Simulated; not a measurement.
Questions on the electronic state of CrGe₃O₈

The cell (12 atoms) is CrGe₃O₈ as a cell of a measured crystal with one cation replaced (not relaxed). One Ge of COD entry 9006849 is replaced by Cr, with no charge compensation.

```xyz
12
Lattice="4.3966 0.0000 0.0000 0.0000 4.3966 0.0000 0.0000 0.0000 5.7252" Properties=species:S:1:pos:R:3 pbc="T T T"
Ge    0.0000    0.0000    0.0000
Ge    0.0000    0.0000    2.8626
Ge    2.1983    2.1983    1.4313
Cr    2.1983    2.1983    4.2939
O     1.3467    1.3467    0.0000
O     1.3467    1.3467    2.8626
O     0.8516    3.5450    1.4313
O     0.8516    3.5450    4.2939
O     3.0499    3.0499    0.0000
O     3.0499    3.0499    2.8626
O     3.5450    0.8516    1.4313
O     3.5450    0.8516    4.2939
```

Atoms are numbered from 1 in the order listed.

These are results of DFT, PBE+U, PAW, plane waves, scalar-relativistic, not measurements.

```json
{
 "Hubbard term (Dudarev form)": "U − J = 3.7 eV on Cr d, on Löwdin-orthonormalised all-electron atomic orbitals",
 "Plane-wave cutoff": "420 eV",
 "k-point mesh": "3×3×2 (Γ-centred)",
 "Occupations": "Gaussian smearing, 0.05 eV"
}
```

Moments by site are taken inside atomic spheres; the rest lies between them.

A static U favours moments and orbital order; the result depends on U and need not be the measured state. With one magnetic atom in the cell its copies can only be parallel; orders in a larger cell may lie lower.

The mesh is coarse, so energy differences (and at times their sign) aren't converged.

“Lowest” means lowest among the runs made in this cell.

“Plain SCF” means no search for lower states. The standard search may start further SCF runs from other orders; the lowest state can still be missed. With a search on, the program may also reshape the start on open shells.

Which state comes out lowest among 12 converged runs with various starts and settings? Give the order, the site moments and the gap.

Spin-polarised, site moments Cr4 1.73, O5 -0.02, O6 -0.02, O7 0.00, O8 -0.04, O9 -0.02, O10 -0.02, O11 0.00, O12 -0.04 μB, total 2.00 μB per cell, a gap of 0.54 eV on the k-mesh.

By how much does the spin-unpolarised solution lie above it?

109 meV/atom (1.30 eV per cell); the unpolarised solution has a gap of 1.15 eV on the mesh and a pressure of 13.7 GPa against 15.3 GPa.

Start: whole orbital fillings typed, random choice 2 of orbitals (Cr4 4 up 0 down), symmetry off, plain SCF [spin density started apart from these, at Cr4 0.30 μB]. Give the end state and its height above the lowest.

It converges in 29 iterations to a state 13.6 meV/atom above the lowest: spin-polarised, site moments Cr4 1.75, O5 -0.04, O6 -0.04, O7 -0.01, O8 -0.01, O9 -0.04, O10 -0.04, O11 -0.01, O12 -0.01 μB, total 2.00 μB per cell, a gap of 0.20 eV on the k-mesh.

Machine: 4 threads of Arm Neoverse N1 (shared host).

Estimate the wall time and peak memory of the run “the moments in brackets, standard search for lower states [Cr4 0.30 μB]” on this machine.

50 s, 0.89 GiB (41 iterations, 8 k-points after symmetry).
